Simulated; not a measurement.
Method: DFT PBE, scalar-relativistic, plane waves, PAW. Settings: cutoff 420 eV, Γ-centred meshes spaced at most about 0.3 Å⁻¹, and about 0.25 Å⁻¹ or finer for metals (2π included), Gaussian smearing. No spin polarisation.

These are static total energies at zero pressure.

**Question.** Order these relaxed structures of W2O by energy, lowest first, with the energy over the lowest of them.
A.

Space group P3m1 (No. 156). a = 2.820 Å, b = 2.820 Å, c = 13.185 Å, α = 90.00°, β = 90.00°, γ = 120.00°
```tsv
atom	site	symmetry	x	y	z
W	1c	3m.	0.6667	0.3333	0.6469
W	1a	3m.	0.0000	0.0000	0.4600
W	1a	3m.	0.0000	0.0000	0.0894
W	1c	3m.	0.6667	0.3333	0.2729
O	1a	3m.	0.0000	0.0000	0.7409
O	1b	3m.	0.3333	0.6667	0.9965
```

B.

Space group P6_3/mmc (No. 194). a = 2.933 Å, b = 2.933 Å, c = 10.217 Å, α = 90.00°, β = 90.00°, γ = 120.00°
| atom | site | symmetry | x | y | z |
| --- | --- | --- | --- | --- | --- |
| W | 4f | 3m. | 0.3333 | 0.6667 | 0.6007 |
| O | 2c | -6m2 | 0.3333 | 0.6667 | 0.2500 |

C.

Space group I4/mmm (No. 139). a = 3.181 Å, b = 3.181 Å, c = 10.330 Å, α = 90.00°, β = 90.00°, γ = 90.00°
```json
{"atom": "W", "site": "4e", "symmetry": "4mm", "x": "0.0000", "y": "0.0000", "z": "0.3165"}
{"atom": "O", "site": "2b", "symmetry": "4/mmm", "x": "0.5000", "y": "0.5000", "z": "0.0000"}
```

**Answer.** A (0 meV/atom), B (242 meV/atom), C (344 meV/atom). Forms: A P3m1; B anti-2H molybdenite type, P6_3/mmc; C I4/mmm. Counting O atoms around W (those within 1.25 times the shortest such distance or 1.15 times the sum of covalent radii; the shortest distance is added where it is long for a bond; a slash parts the counts of unlike sites): A has W 1 from 3.7 Å/3/3+3 from 4.0 Å; B has W 3; C has W 1. All come from invented guesses.

No dispersion correction is applied, so the spacing and binding between layers, chains or molecules are poorly described (P3m1), and this can change margins and order among such cells. These runs have no spin–orbit coupling, which can matter for W. A magnetic state wasn't ruled out in cells without spin, among them P3m1, P6_3/mmc, I4/mmm. Cells relaxed within their symmetry can be saddle points. Some candidate types were left out of the draw beforehand, so a known form may be missing.
